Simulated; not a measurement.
# ThS (rocksalt): how the settings move a single-point run

Question: which choices in the input matter for ThS (rocksalt)?

Program: an electronic-structure code. Level of theory: reference: DFT PBE, scalar-relativistic, plane waves, PAW. These are calculated values, not measurements.

**1. Starting point**

The structure is cubic, space group Fm-3m (No. 225). Conventional cell: a = 5.682 Å, b = 5.682 Å, c = 5.682 Å, α = 90.00°, β = 90.00°, γ = 90.00°. Around Th (site symmetry m-3m) lie 6 S at 2.84 Å. S (site symmetry m-3m) has 6 Th at 2.84 Å as nearest neighbours.

As a file:

```xyz
2
Lattice="0.0000 2.8410 2.8410 2.8410 0.0000 2.8410 2.8410 2.8410 0.0000" Properties=species:S:1:pos:R:3 pbc="T T T"
Th    2.8410    2.8410    2.8410
S     0.0000    0.0000    0.0000
```

**2. Baseline**

Input file input.yaml:

```yaml
crystal:
  lattice:
    - [0.0, 2.8409996151, 2.8409996151]
    - [2.8409996151, 0.0, 2.8409996151]
    - [2.8409996151, 2.8409996151, 0.0]
  atoms:
    - { symbol: Th, position: [0.5, 0.5, 0.5] }
    - { symbol: S, position: [0.0, 0.0, 0.0] }
basis:
  ecutwfc: 420
  ecutrho_ratio: 4
kpoints:
  mp_grid: { grid: [8, 8, 8] }
hamiltonian:
  xc: pbe
scf:
  occupations: { method: gaussian, width: 0.05 }
output:
  forces: true
  stress: true
  eigenvalues: true
```

Run with:

```console
$ dft run input.yaml --threads 4 --pin off --max-ram 6144MiB --backend cpu --events-out ev --progress --plain --runs-dir out
```

The main lines of its log:

```text
[...]
Basis set: ecut = 420 eV, 893 PW (Γ), exchange–correlation on 54×54×54 points (8 copies of the dense FFT grid, shifted against one another)
[...]
k-points: 29 of 512
[...]
SCF iter   1: F=—  HF=-14139.413242 eV  |F-HF|=—  |Δ(HF+E_count)|=         —  Δρ=2.39e-3  dr2=1.15e-3  ethr=1.77e-3  ⟨swp⟩=4.8  Hψ=1940  notcnv=0
preconditioner: auto → Kerker (q_TF=auto, 2.335 Å⁻¹)  [metal: Δε(μ)=0.010 eV  Ē_g=11.892 eV  σ=0.050 eV  W_gap=0.11  n_scr=14 (ndim 8)  ℏωp=21.9 eV  f_vac=0.000  D(μ)=3.66/eV (n_scr^D=50)]
SCF iter   2: F=—  HF=-14139.412466 eV  |F-HF|=—  |Δ(HF+E_count)|=   7.76e-4  Δρ=1.36e-3  dr2=3.13e-4  ethr=6.41e-6  ⟨swp⟩=2.2  Hψ=836  notcnv=0
[...]
SCF iter   5: F=-14139.412849 eV  HF=-14139.412849 eV  |F-HF|=1.61e-8  |Δ(HF+E_count)|=   1.05e-6  Δρ=1.25e-5  dr2=3.50e-8  ethr=8.27e-9  ⟨swp⟩=2.9  Hψ=614  notcnv=0
SCF iter   6: F=-14139.412849 eV  HF=-14139.412849 eV  |F-HF|=3.64e-11  |Δ(HF+E_count)|=   2.16e-8  Δρ=1.97e-6  dr2=1.47e-9  ethr=1.94e-10  ⟨swp⟩=2.6  Hψ=1442  notcnv=0
[...]
SCF converged after 6 iterations
Free energy (F): -14139.412849 eV
[...]
E sigma→0 (E₀):  -14139.410584 eV
[...]
Fermi energy:    15.154337 eV
[...]
  P = ⅓ Tr σ = 2.3524 GPa (23.524 kbar)
[...]
```

Run time: 0.51 s. Hardware: 4 threads of Arm Neoverse V1, shared host; peak memory 0.32 GiB.

**3. Changing settings: ecutwfc 22.0 Ry, xc pbesol, dr2_threshold 1.0e-11**

Changes to input.yaml since step 2:

```diff
@@ -9,3 +9,3 @@
 basis:
-  ecutwfc: 420
+  ecutwfc: "22.0 Ry"
   ecutrho_ratio: 4
@@ -14,5 +14,6 @@
 hamiltonian:
-  xc: pbe
+  xc: pbesol
 scf:
   occupations: { method: gaussian, width: 0.05 }
+  convergence: { dr2_threshold: 1.0e-11 }
 output:
@@ -20,2 +21,5 @@
   stress: true
-  eigenvalues: true
+  write_density: true
+  write_potential: true
+  elf: true
+  volumetric_format: npy
```

Run with:

```console
$ dft run input.yaml --threads 4 --pin off --max-ram 6144MiB --backend cpu --events-out ev --progress --plain --runs-dir out
```

The program printed, shortened:

```text
Warning: basis.ecutwfc = 299.325248705868 eV is below the records' recommended 420 eV, and the density's cutoff is lower with it unless basis.ecutrho_ratio is high enough to keep the records' density cutoff: compare with a run at a higher cutoff
Warning: basis.ecutrho_ratio = 4 (ecutrho = 1197.300994823472 eV) is below the records' recommended 1680 eV
Warning: RAYON_NUM_THREADS=4 ignored (pool sized by the plan → 4); use --threads N
[...]
Pseudopotentials: kind: paw
Pseudopotential: Th, paw, valence charge 12, recommended cutoff 420 eV (normal), Th.paw
Pseudopotential: S, paw, valence charge 6, recommended cutoff 420 eV (normal), S.paw
Functional definition: PBEsol
[...]
Crystal: 2 atoms, lattice volume = 45.861 Å³
Basis set: ecut = 299.325248705868 eV, 537 PW (Γ), exchange–correlation on 48×48×48 points (8 copies of the dense FFT grid, shifted against one another)
Bands: 13, of which v1, the nominal top of the filled ones, is band 9 counted from 1 (8 counted from 0)
Symmetry: 48 space group operations
Space group: Fm-3m (ITA 225), of the structure as read, at distance tolerance 3.6e-5 Å
k-points: 29 of 512
[...]
SCF iter   1: F=—  HF=-13944.825424 eV  |F-HF|=—  |Δ(HF+E_count)|=         —  Δρ=4.15e-3  dr2=5.92e-3  ethr=1.77e-3  ⟨swp⟩=4.2  Hψ=1899  notcnv=0
[...]
SCF iter   9: F=-13944.823425 eV  HF=-13944.823425 eV  |F-HF|=3.64e-12  |Δ(HF+E_count)|=  5.46e-12  Δρ=2.96e-8  dr2=4.80e-13  ethr=1.00e-12  ⟨swp⟩=5.1  Hψ=1557  notcnv=0
[...]
SCF converged after 9 iterations
Free energy (F): -13944.823425 eV
[...]
E sigma→0 (E₀):  -13944.821217 eV
Entropy (-TS):   -0.004415 eV (-2.207 meV/atom)
Fermi energy:    15.004193 eV
[...]
--- Forces (eV/Å), atoms counted from 1 ---
  atom   1  Th     0.00000000     0.00000000     0.00000000
  atom   2  S     -0.00000000     0.00000000    -0.00000000
[...]
--- Stress (GPa, compression-positive) ---
       -1.887305      -0.000000      -0.000000
       -0.000000      -1.887305      -0.000000
       -0.000000       0.000000      -1.887305
  P = ⅓ Tr σ = -1.8873 GPa (-18.873 kbar)
--- Band table (eV; the first three rows and the last of 29) ---
  k-point 0: bands = ["-24.8543", "-2.5402", "-2.5402", "-2.5402", "0.1411", "10.8913", "10.8913", "10.8913", "14.4519", "14.4519", "14.4519", "15.6796", "15.6796"]
[...]
```

Run time: 0.59 s. Hardware: 4 threads of Arm Neoverse V1, shared host; peak memory 0.3 GiB.

Total energies don't compare across a change of functional; the pressure goes from 2.4 to -1.9 GPa. The cutoff changed too. The cutoff is under what these potentials recommend, as the log warns, so basis error is mixed in.

**4. Variant: mixing.algorithm broyden, mixing.beta 0.9, mixing.ndim 16**

Changes to input.yaml since step 2:

```diff
@@ -17,2 +17,3 @@
   occupations: { method: gaussian, width: 0.05 }
+  mixing: { algorithm: broyden, beta: 0.9, ndim: 16 }
 output:
@@ -20,2 +21 @@
   stress: true
-  eigenvalues: true
```

Run with:

```console
$ dft run input.yaml --threads 4 --pin off --max-ram 6144MiB --backend cpu --events-out ev --progress --plain --runs-dir out
```

The program printed, shortened:

```text
Warning: RAYON_NUM_THREADS=4 ignored (pool sized by the plan → 4); use --threads N
[...]
[... 3 set-up lines as earlier in the session ...]
Functional definition: PBE
[...]
Crystal: 2 atoms, lattice volume = 45.861 Å³
Basis set: ecut = 420 eV, 893 PW (Γ), exchange–correlation on 54×54×54 points (8 copies of the dense FFT grid, shifted against one another)
Bands: 13, of which v1, the nominal top of the filled ones, is band 9 counted from 1 (8 counted from 0)
[... 2 set-up lines as earlier in the session ...]
k-points: 29 of 512
[...]
SCF iter   1: F=—  HF=-14139.413211 eV  |F-HF|=—  |Δ(HF+E_count)|=         —  Δρ=2.39e-3  dr2=1.16e-3  ethr=1.77e-3  ⟨swp⟩=4.8  Hψ=1940  notcnv=0
[...]
SCF iter   5: F=-14139.412849 eV  HF=-14139.412849 eV  |F-HF|=1.10e-9  |Δ(HF+E_count)|=   3.98e-7  Δρ=6.79e-6  dr2=7.66e-9  ethr=5.56e-10  ⟨swp⟩=3.1  Hψ=1594  notcnv=0
[...]
SCF converged after 5 iterations
Stability not checked: this state was not tested for a lower state beside it, because the mixer in use, unlike msr1, does not test its closes by its own steps (another_mixer; see scf.mixing.algorithm and scf.lower_state_search)
Free energy (F): -14139.412849 eV
[...]
E sigma→0 (E₀):  -14139.410584 eV
Entropy (-TS):   -0.004530 eV (-2.265 meV/atom)
Fermi energy:    15.154329 eV
[...]
--- Forces (eV/Å), atoms counted from 1 ---
  atom   1  Th     0.00000000    -0.00000000     0.00000000
  atom   2  S     -0.00000000     0.00000000     0.00000000
[...]
--- Stress (GPa, compression-positive) ---
        2.352446      -0.000000       0.000000
       -0.000000       2.352446      -0.000000
        0.000000      -0.000000       2.352446
  P = ⅓ Tr σ = 2.3524 GPa (23.524 kbar)
```

It took 0.48 s on 4 threads of Arm Neoverse V1, shared host; peak memory 0.32 GiB.

The changed mixing doesn't alter the result here (within 0.5 meV/atom). Cost: 5 SCF cycles against 6.

**5. Again, with ecutwfc 350 eV, chi_scale 0.0**

Changes to input.yaml since step 2:

```diff
@@ -9,3 +9,3 @@
 basis:
-  ecutwfc: 420
+  ecutwfc: "350 eV"
   ecutrho_ratio: 4
@@ -17,2 +17,3 @@
   occupations: { method: gaussian, width: 0.05 }
+  initial_density: { chi_scale: 0.0 }
 output:
@@ -20,2 +21 @@
   stress: true
-  eigenvalues: true
```

Run with:

```console
$ dft run input.yaml --threads 4 --pin off --max-ram 6144MiB --backend cpu --events-out ev --progress --plain --runs-dir out
```

The program printed, shortened:

```text
Warning: basis.ecutwfc = 350 eV is below the records' recommended 420 eV, and the density's cutoff is lower with it unless basis.ecutrho_ratio is high enough to keep the records' density cutoff: compare with a run at a higher cutoff
Warning: basis.ecutrho_ratio = 4 (ecutrho = 1400 eV) is below the records' recommended 1680 eV
Warning: RAYON_NUM_THREADS=4 ignored (pool sized by the plan → 4); use --threads N
[...]
[... 4 set-up lines as earlier in the session ...]
[...]
Crystal: 2 atoms, lattice volume = 45.861 Å³
Basis set: ecut = 350 eV, 701 PW (Γ), exchange–correlation on 50×50×50 points (8 copies of the dense FFT grid, shifted against one another)
Bands: 13, of which v1, the nominal top of the filled ones, is band 9 counted from 1 (8 counted from 0)
[... 2 set-up lines as earlier in the session ...]
k-points: 29 of 512
[...]
SCF iter   1: F=—  HF=-14139.602634 eV  |F-HF|=—  |Δ(HF+E_count)|=         —  Δρ=2.86e-2  dr2=6.95e-1  ethr=3.10e-3  ⟨swp⟩=4.5  Hψ=1930  notcnv=0
[...]
SCF iter   7: F=-14139.404107 eV  HF=-14139.404107 eV  |F-HF|=1.26e-9  |Δ(HF+E_count)|=   6.63e-8  Δρ=4.95e-6  dr2=9.06e-9  ethr=5.56e-10  ⟨swp⟩=4.3  Hψ=1310  notcnv=0
[...]
SCF converged after 7 iterations
Free energy (F): -14139.404107 eV
[...]
E sigma→0 (E₀):  -14139.401843 eV
Entropy (-TS):   -0.004527 eV (-2.263 meV/atom)
Fermi energy:    15.155219 eV
[...]
--- Forces (eV/Å), atoms counted from 1 ---
  atom   1  Th     0.00000000    -0.00000000     0.00000000
  atom   2  S     -0.00000000     0.00000000    -0.00000000
[...]
--- Stress (GPa, compression-positive) ---
        2.360747      -0.000000       0.000000
       -0.000000       2.360747       0.000000
       -0.000000      -0.000000       2.360747
  P = ⅓ Tr σ = 2.3607 GPa (23.607 kbar)
```

Wall time 0.47 s (4 threads of Arm Neoverse V1, shared host); peak memory 0.29 GiB.

Changing the cutoff and start moves the energy by +4.4 meV/atom. The lower cutoff gives the higher energy, as a smaller basis usually does. The log warns that the cutoff is under what these potentials recommend, so the shift is basis error. The variant is not converged in its settings.

**6. All runs together**

```tsv
run	ending	energy change	pressure (GPa)	gap (eV)	force (eV/Å)	cycles	time
reference	converged	0	2.4	0.00	0.00	6	0.51 s (other work)
1: ecutwfc 22.0 Ry, xc pbesol, dr2_threshold 1.0e-11	converged	not comparable	-1.9	0.00	0.00	9	0.59 s
2: mixing.algorithm broyden, mixing.beta 0.9, mixing.ndim 16	converged	0.0 meV/atom	2.4	0.00	0.00	5	0.48 s
3: ecutwfc 350 eV, chi_scale 0.0	converged	+4.4 meV/atom	2.4	0.00	0.00	7	0.47 s
```

Times don't compare one to one where runs were asked for different outputs or read a saved state (see the inputs); cycles count all SCF loops of a run, searches for a lower state included, where those made up much of it.

Residual by cycle in the longest SCF loop of each run; runs are numbered as in the table. The quantity is the density residual dr2, in eV.

```tsv
cycle	reference	run 1	run 2	run 3
1	0.00115	0.00592	0.00116	0.695
2	3.1e-4	0.00149	7.5e-5	0.156
3	8.6e-6	2.2e-5	5.2e-6	0.00482
4	1.5e-6	4.2e-6	1.5e-6	1.0e-4
5	3.5e-8	1.8e-7	7.7e-9	5.5e-6
6	1.5e-9	8.5e-9	-	4.4e-7
7	-	5.1e-10	-	9.1e-9
8	-	2.6e-11	-	-
9	-	4.8e-13	-	-
```

Among the runs that keep the physical model, «ecutwfc 350 eV, chi_scale 0.0» moves the energy most (+4.4 meV/atom) and «mixing.algorithm broyden, mixing.beta 0.9, mixing.ndim 16» least (0.0 meV/atom).
